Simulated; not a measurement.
Sn2TeS (ordering on rocksalt): the band gap by level of theory

All numbers come from a plane-wave code. No magnetic order and no zero-point or thermal motion; the cell was built from a prototype and may be hypothetical.

An ordered 4-atom cell of Sn2TeS on the rocksalt lattice (P4/mmm), relaxed with r2SCAN. Space group P4/mmm (No. 123), tetragonal; a = 4.322 Å, c = 6.150 Å in the conventional setting, 28.72 Å³ an atom. Around S lie 6 Sn at 3.06–3.07 Å; around Sn lie 4 Te at 3.06 Å and 2 S at 3.07 Å; around Te lie 6 Sn at 3.06–3.07 Å; around Sn lie 4 S at 3.06 Å and 2 Te at 3.07 Å.

```yaml
crystal:
  lattice:
    - [4.32183, 0.00000, 0.00000]
    - [0.00000, 4.32183, 0.00000]
    - [0.00000, 0.00000, 6.15000]
  atoms:
    - { symbol: S, position: [0.00000, 0.00000, 0.00000] }
    - { symbol: Sn, position: [0.00000, 0.00000, 0.50000] }
    - { symbol: Te, position: [0.50000, 0.50000, 0.50000] }
    - { symbol: Sn, position: [0.50000, 0.50000, 0.00000] }
```

Band edges at fixed r2SCAN geometry:
```csv
level,k mesh,gap (eV),kind,edges,least direct gap (eV),rough cost
PBE,6×6×4,none (overlap 0.27),–,–,–,11 core-seconds
PBE+SOC,6×6×4,none (overlap 0.25),–,–,–,40 core-seconds
r2SCAN,6×6×4,none (overlap 0.20),–,–,–,15 core-seconds
HSE06,4×4×4,none (overlap 0.07),–,–,–,4 core-minutes
```
All runs use a smearing of 0.02 eV.
Wave cutoffs: 420 eV, 500 eV (r2SCAN).
Points off the special ones are mesh points or PBE's searched band edges, reused at the other levels.
Costs come from shared machines and give only the order; PBE's includes the band path.

With HSE06 the bands overlap by 0.07 eV (counted from 1, band 25 peaks at R and band 26 bottoms out at R–A (0.20 of the way from R)): no gap. (A hybrid can keep a metallic filling that it started from; no other start was tried.) With PBE+SOC the bands overlap by 0.25 eV (counted from 1, band 50 peaks at R and band 51 bottoms out at R–A (0.20 of the way from R)): no gap.

No level opens a gap.

Only the levels marked +SOC include spin-orbit coupling.

The meshes of the hybrids are coarse, so their gaps aren't converged to the digits shown.
